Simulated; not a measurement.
Method: DFT PBE, scalar-relativistic, plane waves, PAW. All cells share a 420 eV cutoff and Γ-centred k meshes spaced at most about 0.3 Å⁻¹ (about 0.25 or finer for metals, 2π included). No spin polarisation.

These are static total energies at zero pressure.

Compare these two cells of LiAg, each relaxed at this level.

A.

Space group Fd-3m:1 (No. 227). a = 6.467 Å, b = 6.467 Å, c = 6.467 Å, α = 90.00°, β = 90.00°, γ = 90.00°
```tsv
atom	site	symmetry	x	y	z
Li	8b	-43m	0.0000	0.0000	0.5000
Ag	8a	-43m	0.5000	0.0000	0.5000
```

B.

Space group Pm-3m (No. 221). a = 3.177 Å, b = 3.177 Å, c = 3.177 Å, α = 90.00°, β = 90.00°, γ = 90.00°
| atom | site | symmetry | x | y | z |
| --- | --- | --- | --- | --- | --- |
| Li | 1a | m-3m | 0.0000 | 0.0000 | 0.0000 |
| Ag | 1b | m-3m | 0.5000 | 0.5000 | 0.5000 |

Problem. Which would you expect to be lower, and how large is the difference?

Solution. B is lower, by 28 meV/atom. A has the NaTl (B32) type, space group Fd-3m (No. 227), 16.9 Å³/atom and no gap on its mesh; B has the caesium chloride type, space group Pm-3m (No. 221), 16.0 Å³/atom and no gap. The denser one is the lower, and pressure would at first widen the difference. In A, around Li lie 4 Ag at 2.80 Å, 4 Li at 2.80 Å and 6 Ag at 3.23 Å; Ag is surrounded by 4 Ag at 2.80 Å, 4 Li at 2.80 Å and 6 Li at 3.23 Å. In B, Li is surrounded by 8 Ag at 2.75 Å and 6 Li at 3.18 Å; Ag is surrounded by 8 Li at 2.75 Å and 6 Ag at 3.18 Å. Origin: A, invented; B, reached from a cell as deposited in COD, among other starts.

The k mesh leaves some 4 meV/atom of noise in the energy of each metallic cell. Cells relaxed within their symmetry can be saddle points.
